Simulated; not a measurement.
# Two self-consistent states of NiF2, rutile type

An SCF can end in more than one state. Here NiF2, rutile type, a structure type of another compound, with these elements put in, is run from each state found earlier: which lies lowest, and what else changes?

Method: DFT, r2SCAN, plane waves, PAW.

## 1. The system as given

It takes space group P4_2/mnm (No. 136, tetragonal). The conventional cell has a = 4.658 Å, b = 4.658 Å, c = 3.062 Å, α = 90.00°, β = 90.00°, γ = 90.00°. Around Ni (site symmetry mmm) lie 6 F at 2.00 Å. F (site symmetry m2m) has 3 Ni at 2.00 Å as nearest neighbours.

In its conventional cell, by symmetry (the run takes the cell typed in the input):

```cif
data_structure
_symmetry_space_group_name_H-M 'P4_2/mnm'
_symmetry_Int_Tables_number 136
_cell_length_a 4.6578
_cell_length_b 4.6578
_cell_length_c 3.0618
_cell_angle_alpha 90.000
_cell_angle_beta 90.000
_cell_angle_gamma 90.000
_cell_volume 66.43
loop_
_atom_site_label
_atom_site_type_symbol
_atom_site_symmetry_multiplicity
_atom_site_Wyckoff_symbol
_atom_site_fract_x
_atom_site_fract_y
_atom_site_fract_z
_atom_site_occupancy
Ni1 Ni 2 a 0.00000 0.00000 0.00000 1
F1 F 4 f 0.30400 0.30400 0.00000 1
```

The states: A, Ni1 up, Ni2 down (collinear spin); B, Ni1 up, Ni2 up (collinear spin). Each run reads its own saved solution as saved_state.

## 2. Run from state A

input.yaml

```yaml
crystal:
  lattice:
    - [4.6578186, 0.0, 0.0]
    - [0.0, 4.6578186, 0.0]
    - [0.0, 0.0, 3.06182487]
  atoms:
    - { symbol: Ni, position: [0.0, 0.0, 0.0], spin: 2.0 }
    - { symbol: Ni, position: [0.5, 0.5, 0.5], spin: -2.0 }
    - { symbol: F, position: [0.304, 0.304, 0.0] }
    - { symbol: F, position: [0.696, 0.696, 0.0] }
    - { symbol: F, position: [0.804, 0.196, 0.5] }
    - { symbol: F, position: [0.196, 0.804, 0.5] }
kpoints:
  mp_grid: { grid: [5, 5, 8], shift: [0, 0, 0] }
  band_path:
    path:
      - [0.0, 0.0, 0.0]
      - [0.0, 0.5, 0.0]
      - [0.5, 0.5, 0.0]
      - [0.0, 0.0, 0.0]
      - [0.0, 0.0, 0.5]
      - [0.0, 0.5, 0.5]
      - [0.5, 0.5, 0.5]
      - [0.0, 0.0, 0.5]
      - [0.0, 0.5, 0.0]
      - [0.0, 0.5, 0.5]
      - [0.5, 0.5, 0.0]
    npoints: 6
magnetization:
  spin_polarized: true
scf:
  occupations: { method: fermi_dirac }
  lower_state_search: "off"
  max_iter: 200
hamiltonian:
  pseudopotentials: { kind: paw }
  xc: r2scan
basis:
  ecutwfc: 500
  fft_grid_basis: typed
output:
  forces: true
  stress: true
  eigenvalues: true
  bader: true
  populations: true
  elf: true
  write_potential: true
  volumetric_format: npy
  dos:
    e_range: [-12, 8]
    de: 0.05
    projected: { site_lists: { F: [F], Ni: [Ni] } }
checkpoint:
  read: saved_state
```

Log (excerpt; [...] marks lines left out):

```text
Warning: RAYON_NUM_THREADS=1 ignored (pool sized by the plan → 1); use --threads N
[...]
Pseudopotentials: kind: paw
Pseudopotential: Ni, paw, valence charge 18, recommended cutoff 500 eV (meta_gga), Ni.paw
Pseudopotential: F, paw, valence charge 7, recommended cutoff 500 eV (meta_gga), F.paw
Functional definition: r2SCAN
[...]
Crystal: 6 atoms, lattice volume = 66.427 Å³
Basis set: ecut = 500 eV, 1683 PW (Γ), exchange–correlation on 144×144×96 points (64 copies of the dense FFT grid, shifted against one another)
Bands: 41, of which v1, the nominal top of the filled ones, is band 32 counted from 1 (31 counted from 0)
Symmetry: 8 space group operations
Space group: Cmmm (ITA 65), of the structure as read, at distance tolerance 4.0e-5 Å
Magnetic group: BNS 136.498 (UNI 1158), of the structure as read, at distance tolerance 4.0e-5 Å
k-points: 45 of 200
[...]
Starting moments: Σ|m| = 4 μB on 2 of 6 sites; this step starts from the density that it was given
[...]
SCF iter   1: F=-14931.452535 eV  HF=-14929.249089 eV  |F-HF|=2.20e0  |Δ(HF+E_count)|=         —  Δρ=2.99e-2 (↑2.98e-2 ↓2.99e-2)  dr2=6.75e-2  dr2_τ=2.93e-2  dr2_m=2.69e-1  M=0.000 μB ∫|m|=3.832 μB  β_m=0.30  ethr=1.04e-4  ⟨swp⟩=1.9  Hψ=19442  notcnv=0
[...]
spin=Collinear: Resta preconditioning applied to the charge; magnetization (m = ρ↑ − ρ↓) channel mixes plain (no charge-response kernel on spin).
[...]
Free energy (F): -14931.537038 eV
[...]
E sigma→0 (E₀):  -14931.537038 eV
Entropy (-TS):   -0.000000 eV (-0.000 meV/atom)
Fermi energy:    7.892431 eV
[...]
--- Forces (eV/Å), atoms counted from 1 ---
  atom   1  Ni    -0.00000000    -0.00000000     0.00000000
  atom   2  Ni     0.00000000     0.00000000     0.00000000
  atom   3  F     -0.06144329    -0.06144329     0.00000000
  atom   4  F      0.06144329     0.06144329     0.00000000
  atom   5  F     -0.06143148     0.06143148     0.00000000
  atom   6  F      0.06143148    -0.06143148     0.00000000
[...]
--- Stress (GPa, compression-positive) ---
       -0.501912      -0.000069       0.000000
       -0.000069      -0.501912       0.000000
        0.000000       0.000000       0.000153
  P = ⅓ Tr σ = -0.3346 GPa (-3.346 kbar)
--- Band table (eV; the first three rows and the last of 90) ---
[...]
--- Löwdin populations: 6 sites ---
  site symbol       q [e]    m [muB]
     0     Ni     16.6220     1.7178
     1     Ni     16.6220    -1.7178
     2      F      7.6442    -0.0438
     3      F      7.6442    -0.0438
     4      F      7.6442     0.0438
     5      F      7.6442     0.0438
  spilling = 0.002803 (of n_electrons = 64.000000)
--- Bader charges: 6 sites ---
  site symbol  charge [e]  shift [e]    m [muB]
     0     Ni      1.4814     0.0065     1.7488
     1     Ni      1.4814     0.0065    -1.7488
     2      F     -0.7407     0.0033    -0.0369
     3      F     -0.7407     0.0033    -0.0369
     4      F     -0.7407     0.0033     0.0369
     5      F     -0.7407     0.0033     0.0369
  estimated error of the sums over rays = 2.1e-4 e
```

Wall time 79 s (1 thread of an x86-64 CPU, shared host); peak memory 0.75 GiB.

## 3. What state A looks like

States per cell by energy window, from dos.tsv and pdos.tsv (tetrahedra; eV from the Fermi level):

```csv
from,to,total,up,down,F p,Ni d
-9.0,-8.0,2.07,1.03,1.03,1.66,0.20
-8.0,-7.0,5.90,2.95,2.95,4.54,1.15
-7.0,-6.0,7.55,3.77,3.77,6.51,0.89
-6.0,-5.0,6.10,3.05,3.05,5.47,0.58
-5.0,-4.0,2.38,1.19,1.19,2.29,0.08
-4.0,-3.0,1.71,0.86,0.86,0.21,1.48
-3.0,-2.0,8.32,4.16,4.16,1.47,6.76
-2.0,-1.0,5.99,2.99,2.99,0.69,5.26
-1.0,0.0,0.00,0.00,0.00,0.00,0.00
0.0,1.0,0.00,0.00,0.00,0.00,0.00
1.0,2.0,3.44,1.72,1.72,0.37,2.97
2.0,3.0,0.57,0.28,0.28,0.08,0.48
3.0,4.0,0.13,0.06,0.06,0.01,0.00
4.0,5.0,0.33,0.17,0.17,0.03,0.00
```

On the mesh the valence top lies at -1.59 eV and the conduction bottom at 1.48 eV on this scale.

By element, from the tables in the log (a charge is positive for electrons lost): Löwdin charges also hold the electrons that the projection spills.

```csv
element,atoms,Bader charge (e),Bader volume (Å³),Löwdin charge (e),"Bader moment, size (μB)"
Ni,2,+1.48,8.8,+1.38,1.75
F,4,-0.74,12.2,-0.64,0.04
```

The Löwdin projection spills 0.3 % of the electrons and depends on the orbitals chosen; where it disagrees with Bader's partition, neither is an observable.

The main site moments: Ni1 up, Ni2 down.

## 4. State B: the run

input.yaml: that of step 2 with these lines changed.

```diff
@@ -7,3 +7,3 @@
     - { symbol: Ni, position: [0.0, 0.0, 0.0], spin: 2.0 }
-    - { symbol: Ni, position: [0.5, 0.5, 0.5], spin: -2.0 }
+    - { symbol: Ni, position: [0.5, 0.5, 0.5], spin: 2.0 }
     - { symbol: F, position: [0.304, 0.304, 0.0] }
@@ -14,16 +14,2 @@
   mp_grid: { grid: [5, 5, 8], shift: [0, 0, 0] }
-  band_path:
-    path:
-      - [0.0, 0.0, 0.0]
-      - [0.0, 0.5, 0.0]
-      - [0.5, 0.5, 0.0]
-      - [0.0, 0.0, 0.0]
-      - [0.0, 0.0, 0.5]
-      - [0.0, 0.5, 0.5]
-      - [0.5, 0.5, 0.5]
-      - [0.0, 0.0, 0.5]
-      - [0.0, 0.5, 0.0]
-      - [0.0, 0.5, 0.5]
-      - [0.5, 0.5, 0.0]
-    npoints: 6
 magnetization:
```

Log (excerpt; [...] marks lines left out):

```text
Warning: RAYON_NUM_THREADS=1 ignored (pool sized by the plan → 1); use --threads N
[...]
Pseudopotentials: kind: paw
Pseudopotential: Ni, paw, valence charge 18, recommended cutoff 500 eV (meta_gga), Ni.paw
Pseudopotential: F, paw, valence charge 7, recommended cutoff 500 eV (meta_gga), F.paw
Functional definition: r2SCAN
[...]
Crystal: 6 atoms, lattice volume = 66.427 Å³
Basis set: ecut = 500 eV, 1683 PW (Γ), exchange–correlation on 144×144×96 points (64 copies of the dense FFT grid, shifted against one another)
Bands: 41, of which v1, the nominal top of the filled ones, is band 32 counted from 1 (31 counted from 0)
Symmetry: 16 space group operations
Space group: P42/mnm (ITA 136), of the structure as read, at distance tolerance 4.0e-5 Å
Magnetic group: BNS 136.495 (UNI 1155), of the structure as read, at distance tolerance 4.0e-5 Å
k-points: 30 of 200
[...]
  atom   6  F      0.03932373    -0.03932373     0.00000000
[...]
--- Stress (GPa, compression-positive) ---
       -0.313862       0.000000       0.000000
        0.000000      -0.313862       0.000000
        0.000000       0.000000       0.882771
  P = ⅓ Tr σ = 0.0850 GPa (0.850 kbar)
--- Band table (eV; the first three rows and the last of 60) ---
[...]
--- Löwdin populations: 6 sites ---
  site symbol       q [e]    m [muB]
     0     Ni     16.6135     1.7457
     1     Ni     16.6135     1.7457
     2      F      7.6480     0.1258
     3      F      7.6480     0.1258
     4      F      7.6480     0.1258
     5      F      7.6480     0.1258
  spilling = 0.002829 (of n_electrons = 64.000000)
--- Bader charges: 6 sites ---
  site symbol  charge [e]  shift [e]    m [muB]
     0     Ni      1.4878     0.0065     1.7843
     1     Ni      1.4878     0.0065     1.7843
     2      F     -0.7439     0.0033     0.1078
     3      F     -0.7439     0.0033     0.1078
     4      F     -0.7439     0.0033     0.1078
     5      F     -0.7439     0.0033     0.1078
  estimated error of the sums over rays = 2.1e-4 e
```

Wall time 63 s (1 thread of an x86-64 CPU, shared host); peak memory 0.66 GiB.

## 5. State B: levels and charges

Counts of states in windows (eV from the Fermi level; tetrahedra), total and projected:

```
from    to  total    up  down   F p  Ni d
-9.0  -8.0   1.57  1.34  0.23  1.23  0.20
-8.0  -7.0   5.72  3.36  2.36  4.42  1.06
-7.0  -6.0   6.78  3.37  3.42  5.83  0.80
-6.0  -5.0   6.61  2.75  3.87  5.87  0.68
-5.0  -4.0   3.31  1.18  2.13  3.15  0.15
-4.0  -3.0   2.94  2.94  0.00  0.31  2.58
-3.0  -2.0   7.10  6.23  0.87  1.30  5.74
-2.0  -1.0   5.96  0.83  5.12  0.77  5.19
-1.0   0.0   0.00  0.00  0.00  0.00  0.00
 0.0   1.0   0.00  0.00  0.00  0.00  0.00
 1.0   2.0   2.01  0.00  2.01  0.13  1.81
 2.0   3.0   1.99  0.00  1.99  0.31  1.66
 3.0   4.0   0.11  0.07  0.04  0.01  0.00
 4.0   5.0   0.31  0.18  0.12  0.03  0.00
```

On the mesh the valence top lies at -1.26 eV and the conduction bottom at 1.23 eV on this scale.

By element, from the tables in the log (a charge is positive for electrons lost): Löwdin charges also hold the electrons that the projection spills.

```csv
element,atoms,Bader charge (e),Bader volume (Å³),Löwdin charge (e),"Bader moment, size (μB)"
Ni,2,+1.49,8.8,+1.39,1.78
F,4,-0.74,12.2,-0.65,0.11
```

The Löwdin projection spills 0.3 % of the electrons and depends on the orbitals chosen; where it disagrees with Bader's partition, neither is an observable.

The main site moments: Ni1 up, Ni2 up.

## 6. Comparison

```
state  free energy (meV/atom)  largest site moment (μB)  size of the net moment (μB/cell)  gap (eV)  pressure (GPa)  largest force (eV/Å)  SCF cycles
    A                     0.0                      1.71                              0.00      3.02            -0.3                  0.09          11
    B                    10.6                      1.74                              4.00      2.49             0.1                  0.06          14
```

**Reading.** State A lies lowest, 10.6 meV per atom under state B. Gaps that take in a band path and gaps read on the mesh alone aren't sampled alike. Every run converged, so convergence alone does not show that a state is the lowest.

Caveats: gaps of Fe, Co and Ni magnets can come out low on these datasets.
